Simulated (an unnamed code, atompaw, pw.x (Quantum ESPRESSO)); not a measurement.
**Ru: does the PAW (atompaw) potential hold in the solid?**

* Element: Ru
* Generator: atompaw 4.2.0.5
* Type: PAW
* Functional: PBEsol
* Relativity: scalar-relativistic
* Frozen core: [Ar] 3d10
* Valence charge: 16
* Reference configuration: 4s2 4p6 4d7 5s1 5p0
* Partial waves: 4s (bound): rc 1.45 bohr; 5s (bound): rc 2.30 bohr; 4p (bound): rc 1.65 bohr; 5p (bound, empty): rc 1.75 bohr; 4d (bound): rc 2.30 bohr; 4d channel at 1.75 Ry: rc 2.30 bohr
* Local potential: bessel scheme, radius 1.70 bohr
* Core correction: smooth core density matched at 1.70 bohr
* Augmentation charge: sinc compensation charge, radius 2.20 bohr; PAW radius 2.30 bohr; waves and projectors: custom rrkj gramschmidtortho

Atomic tests: cutoffs needed: 30 Ry and 55 Ry (the cutoffs (Ry, on a coarse ladder) from which the occupation-weighted sum of valence levels, in a spherical-Bessel basis at the reference potential, stays within 10 and 1 mRy of its value at 400 Ry); ghost test: no extra level below or beside the all-electron valence levels (s, p, d, f tested) (spherical-Bessel basis up to 400 Ry, 20 bohr box); lowest eigenvalue of the overlap operator: 0.13 (p channel).

Crystal test: fcc Ru in pw.x 7.5, no spin, 15³ k-points, Fermi–Dirac smearing 0.01 Ry, cutoffs 70/700 Ry. The reference is all-electron LAPW (unnamed code) with the same functional, mesh and smearing; V0 and B0 come from Birch–Murnaghan fits to the pressures at five volumes. Errors are pseudo minus all-electron; Δ is the rms difference of the E(V) curves that follow from these fits, minima aligned, over ±6 % about the mean V0. Mesh and smearing are coarse, so the numbers serve the comparison and aren't converged zero-temperature values; the lattice is a test structure that the element need not adopt.

All-electron: a0 = 3.770 Å (V0 = 13.40 Å³/atom), B0 = 338.1 GPa.

Q: How far does the potential miss the all-electron equation of state?

A: mean pressure error (GPa): +2.00; a0 (Å): 3.777; a0 error (%): +0.19; B0 error (%): +0.1; Δ (meV/atom): 5.6.

```csv
V (Å³/atom),P all-electron (GPa),P pseudo (GPa)
12.682,21.13,23.65
13.016,10.45,12.68
13.350,1.19,3.16
13.684,-6.81,-5.09
14.018,-13.74,-12.19
```

Q: At the middle volume, how do free energy and pressure move when the wave cutoff is lowered (ecutrho held at 700 Ry)?

A:

```tsv
cutoff (Ry)	shift of F (meV/atom)	shift of P (GPa)
32	+321.7	-8.86
42	+74.9	-2.57
56	+8.9	-0.20
```

The run at the middle volume (120 k-points, 15 iterations) took about 24 s on one core of a shared host (AMD EPYC 9R45 96-Core Processor, 96 threads, 376 GiB, load 20).
